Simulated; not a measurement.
**Charge transition levels of Sn started on a Ga site next to a Ga vacancy in wurtzite GaN**

Supercell of 95 atoms (a = 9.548 Å, b = 11.025 Å, c = 10.371 Å, α = 90.00°, β = 90.00°, γ = 90.00°), the single k point (¼, ¼, ¼) without its symmetry partners, the program with PAW and plane waves, without spin–orbit coupling. Each charge state was relaxed with PBEsol; other functionals are single points on PBEsol atoms; where several starts ran, each row takes the lowest. The valence top and gap of the host come from its small cell on a dense mesh, with the band extrema sought between the mesh points, lined up by the mean potential. Energies hold the monopole and alignment terms (assumed dielectric constant 9.5) and put the Fermi level at the host's valence top.

PBEsol (host gap 1.87 eV):

```
charge  energy less that of q = +1 (eV)  moment (μB)  nearest atoms to the placed atom or the middle of the vacant sites (Å)
   +1*                            0.000          3.0                                          N 2.01, N 2.05, N 2.05, N 2.09
     0                            0.052          2.0                                          N 1.98, N 2.05, N 2.06, N 2.10
    −1                            0.771          1.0                                          N 1.97, N 2.05, N 2.06, N 2.11
    −2                            2.211  0 (no spin)                                          N 1.96, N 2.05, N 2.06, N 2.12
```

Q: Where do the PBEsol transition levels lie? A level (q/q′) is [E(q′) − E(q)]/(q − q′).

A: Among the charges computed, from the valence top: (+1/0) at 0.05 eV (with a starred state); (0/−1) at 0.72 eV; (−1/−2) at 1.44 eV.

HSE06 (host gap 3.19 eV):

| charge | energy less that of q = +1 (eV) | moment (μB) | nearest atoms to the placed atom or the middle of the vacant sites (Å) |
| --- | --- | --- | --- |
| +1 | 0.000 | 3.0 | N 2.00, N 2.05, N 2.05, N 2.09 |
| −1 | 2.451 | 1.0 | N 1.97, N 2.05, N 2.06, N 2.11 |
| −2 | 4.391 | 0 (no spin) | N 1.96, N 2.05, N 2.06, N 2.12 |

Q: Where do the HSE06 transition levels lie? A level (q/q′) is [E(q′) − E(q)]/(q − q′).

A: Among the charges computed, from the valence top: (+1/−1) at 1.23 eV, across charges that are missing here (it is a level only if those are never the lowest); (−1/−2) at 1.94 eV.

* the charge sits partly or wholly in a band of the host, so this cell can't place a level with this state, and a match or miss with it says little.

A level within a few tenths of an eV of an edge may be shallow, or near the edge only because that functional's gap is too small. A cell of this size at one k point can't place a shallow carrier.

Semilocal functionals tend to spread a hole or an electron that a hybrid traps, and a hybrid on PBEsol atoms lacks the distortion that traps it.

Each state relaxed from few starts and may have missed a lower structure; the structure can change with the charge, also beyond the atoms listed.

By PBEsol the host's top filled band at this k point lies 0.13 eV below the valence top and its lowest empty band 1.00 eV above the conduction edge. A charge in those bands shifts the levels by as much, and the point-charge term doesn't apply to it.

The complex behaves as a deep acceptor, although tin on a gallium site is by itself a donor. Sn(IV) supplies one electron more than gallium, while the vacancy leaves three holes in nitrogen dangling bonds; the neutral pair therefore keeps two, and the −2 state should fill them. The moments of 2.0 and 1.0 μB for the neutral and −1 states fit this count, and the nearly constant Sn–N distances suggest that the added electrons go to the vacancy side rather than reduce tin. Repulsion between electrons in these compact orbitals helps separate the successive levels.

Both functionals put (−1/−2) above midgap, so with the Fermi level near the conduction edge −2 is the lowest of the charges computed, and the pair would compensate donors rather than supply electrons. The HSE06 value at 1.23 eV is the mean of the two one-electron steps through the neutral state, and so has no direct counterpart in the PBEsol (0/−1) level. Whether the pair is bound against separation into its constituents remains open.

Wall times, where recorded: PBEsol single point (4 runs, 2 to 96 atoms), 2 to 21 s each on 2 to 8 threads, plus one NVIDIA GB300 GPU for one of the runs; PBEsol relaxation (4 runs, 95 atoms), 10 to 22 s each on one NVIDIA GB300 or H100 GPU, with 4 to 11 threads; HSE06 single point (7 runs, 2 to 96 atoms), 41 s to 13 min each on 2 to 11 threads, plus one NVIDIA GB300 or H100 GPU for 4 of the runs. They ran on 2 to 11 threads of AMD EPYC 7R13 or Arm Neoverse V2 (where recorded), plus one NVIDIA GB300 or H100 GPU for 9 of the runs. The times give a sense of scale, and aren't a controlled comparison. Some machines were shared, so the times are rough. The program was a development build.
